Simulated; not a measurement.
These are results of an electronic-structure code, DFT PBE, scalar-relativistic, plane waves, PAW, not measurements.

Levels along Γ–X–M–Γ–R–X | R–M, in eV from a zero inside the gap, sorted by energy at each point. Points in fractions of the primitive reciprocal vectors: Γ (0.000 0.000 0.000), X (0.000 0.500 0.000), M (0.500 0.500 0.000), R (0.500 0.500 0.500).
| point | k (1/Å, with 2π) | band 17 | band 18 | band 19 | band 20 | band 21 | band 22 | band 23 |
| --- | --- | --- | --- | --- | --- | --- | --- | --- |
| Γ | 0.000 | -2.55 | -1.81 | -1.81 | -1.81 | 1.59 | 1.59 | 1.59 |
| - | 0.372 | -2.88 | -2.82 | -1.97 | -1.97 | 1.75 | 2.73 | 2.73 |
| X | 0.743 | -3.27 | -3.17 | -2.05 | -2.05 | 1.94 | 3.96 | 3.96 |
| - | 1.115 | -2.85 | -2.65 | -2.29 | -2.02 | 2.95 | 3.95 | 4.17 |
| M | 1.486 | -2.50 | -2.50 | -2.42 | -1.64 | 3.96 | 3.96 | 4.77 |
| - | 2.012 | -2.93 | -2.54 | -2.18 | -2.09 | 2.79 | 2.87 | 3.17 |
| Γ | 2.537 | -2.55 | -1.81 | -1.81 | -1.81 | 1.59 | 1.59 | 1.59 |
| - | 3.181 | -3.63 | -2.26 | -2.26 | -2.10 | 3.31 | 3.31 | 3.54 |
| R | 3.825 | -4.07 | -1.59 | -1.59 | -1.59 | 4.38 | 4.38 | 4.38 |
| - | 4.350 | -3.54 | -2.37 | -2.11 | -2.00 | 3.55 | 4.19 | 4.32 |
| X | 4.875 | -3.27 | -3.17 | -2.05 | -2.05 | 1.94 | 3.96 | 3.96 |
| R | 4.875 | -4.07 | -1.59 | -1.59 | -1.59 | 4.38 | 4.38 | 4.38 |
| - | 5.247 | -3.90 | -2.06 | -2.06 | -1.61 | 4.28 | 4.28 | 4.65 |
| M | 5.619 | -2.50 | -2.50 | -2.42 | -1.64 | 3.96 | 3.96 | 4.77 |

The cell has space group Pm-3m, 5 atoms and 40 electrons in the valence of the PAW potentials, and holds 3 elements, among them Zr; it is relaxed at this level.

Cutoff 420 eV, k mesh 6×6×6. No spin polarisation.

**Question.** Which material gives these bands?

**Answer.** BaZrO3, conventional cell a = 4.227 Å (cubic). Other compounds weren't ruled out.

Spin-orbit coupling is left out, which matters for the bands of heavy elements.

The cell was reached from a generator's guess, though it ends in a space group that the part of the Crystallography Open Database at hand lists for this formula.

Wall-clock times, where recorded: PBE cell relaxation (2 runs, 5 to 10 atoms), 14 to 20 s each; PBE single point (5 atoms), 44 s. They ran on one thread of Intel Xeon at 2.7 GHz. Launch command: `dft run input.yaml --threads 1 --pin off --max-ram 2560MiB --backend cpu --events-out ev --progress --plain --runs-dir out`. Each time covers all that its run computed. The hosts were shared, so the times are rough. The program was a development build.
